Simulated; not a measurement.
# AcTlS2 (NaFeO2-type structure)

Method: PBEsol, scalar-relativistic; no spin polarisation; PAW, 600 eV, 6×6×6 k-mesh, Gaussian smearing of 0.05 eV. The datasets are the program's generated set soft_2.

```
Tl Ac S
1.0
     2.18950    1.26411    7.23840
    -2.18950    1.26411    7.23840
     0.00000   -2.52821    7.23840
Tl Ac S
1 1 2
Cartesian
  0.0000 0.0000 10.8576
  0.0000 0.0000 0.0000
  0.0000 0.0000 5.6844
  0.0000 0.0000 16.0308
```

The start was a prototype's sites filled with these elements, not a measured cell.

The cell is relaxed to zero pressure at this level.

The cell has space group R-3m (read at 0.01 Å). In it the stress is -0.07, -0.07, -0.08, 0.00, 0.00, 0.00 GPa and the largest force component 0.001 eV/Å. Each change below starts from this cell, without further relaxation. Stress is in GPa, positive in compression, in the order xx, yy, zz, yz, xz, xy; energies are counted from the cell above.

**Question.** One atom was moved along a Cartesian axis, and these forces appeared. Which atom, and about how far?
| atom | Fx (eV/Å) | Fy | Fz |
| --- | --- | --- | --- |
| Tl1 | 0.024 | 0.002 | 0.005 |
| Ac2 | 0.177 | -0.020 | -0.026 |
| S3 | 0.082 | -0.001 | 0.000 |
| S4 | -0.283 | 0.019 | 0.021 |

**Answer.** Atom 4 (S) is moved by 0.08 Å along x; the energy changes by 11.3 meV per cell.

**Question.** A single strain component, atoms carried along, gave the stress 0.27, 0.88, 0.33, -0.19, 0.00, 0.00. Which component, and about how large?

**Answer.** An engineering strain of -1 % in yy; the energy changes by 3.0 meV per cell.

 Spin–orbit coupling, which matters for such heavy elements, is left out.

Time and hardware: 3 timed runs behind this (PBEsol single point; inputs of 4 atoms) took 8.4 to 19 s of wall time each, on 4 threads (processor not recorded). The program was a development build.
